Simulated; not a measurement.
Structure: an ordered 8-atom cell of GaB3Sb4 on the zincblende lattice (Amm2), at its r2SCAN minimum. Space group Amm2 (No. 38), orthorhombic; a = 3.858 Å, b = 7.771 Å, c = 11.018 Å in the conventional setting, 20.65 Å³ an atom. B is surrounded by 4 Sb at 2.32–2.38 Å; B is surrounded by 4 Sb at 2.27–2.40 Å; Ga is surrounded by 4 Sb at 2.49–2.51 Å; Sb is surrounded by 4 B at 2.38–2.40 Å; Sb is surrounded by 3 B at 2.32 Å and 1 Ga at 2.51 Å; Sb is surrounded by 2 B at 2.27 Å and 2 Ga at 2.49 Å.

```
B Ga Sb
1.0
     3.85809    0.00000    0.00000
     0.00000    3.88547    5.50886
     0.00000   -3.88547    5.50886
B Ga Sb
3 1 4
Direct
  0.00000 0.99833 0.99833
  0.50000 0.99818 0.50300
  0.50000 0.50300 0.99818
  0.00000 0.49853 0.49853
  0.50000 0.12436 0.12436
  0.00000 0.10253 0.63325
  0.00000 0.63325 0.10253
  0.50000 0.64182 0.64182
```

The questions ask for values computed with an electronic-structure code on this geometry. These are computed values for a non-magnetic cell that may be hypothetical; none is a measurement.

Given (6×4×4 mesh): The r2SCAN gap is indirect, 0.05 eV (Γ to T), below the direct gap of 0.19 eV at Γ. (With 0.02 eV of smearing so small a gap leaves both edges partly filled, and it could close between the points sampled.)

Question: Estimate the gap with PBE on 6×4×4.

Answer: With PBE the bands overlap by 0.07 eV (counted from 1, band 41 peaks at Γ and band 42 bottoms out at T): no gap.

Question: What does PBE+SOC give for the gap (6×4×4 mesh)?

Answer: PBE+SOC gives no gap: the lowest nominally empty band dips 0.11 eV below the top of the last filled one (its bottom at T, the top at Γ), so the cell is a metal or semimetal at this level. Spin-orbit coupling itself accounts for -0.03 eV.

Question: Estimate the gap with HSE06 on 4×2×2.

Answer: The HSE06 gap is indirect, 0.42 eV (Γ to T), below the direct gap of 0.60 eV at Γ. The gap differs by +0.37 eV from r2SCAN's.

Question: What do these levels agree on?

Answer: The levels disagree on the kind of gap: indirect with r2SCAN, HSE06; no gap with PBE, PBE+SOC.

Only the levels marked +SOC include spin-orbit coupling.

The meshes of the hybrids are coarse, so their gaps aren't converged to the digits shown.

Gaps under 0.1 eV (r2SCAN) can't be told from a closed one: the bands may be in normal order or already inverted, which a gap's size doesn't show.

Timing: 6 timed runs behind this (inputs of 8 atoms) needed 15 to 96 s of wall time each (median 56 s), on 4 threads of Arm Neoverse V2. Among them: r2SCAN single point, 15 s; PBE band structure, 22 s; PBE relaxation, 46 s; r2SCAN relaxation, 75 s; HSE06 single point, 96 s. Launch command: `dft run input.yaml --threads 4 --pin off --max-ram 6451MiB --backend cpu --events-out ev --progress --plain --runs-dir out`. Each time covers all that its run computed. The hosts were shared with other jobs. The program was a development build.
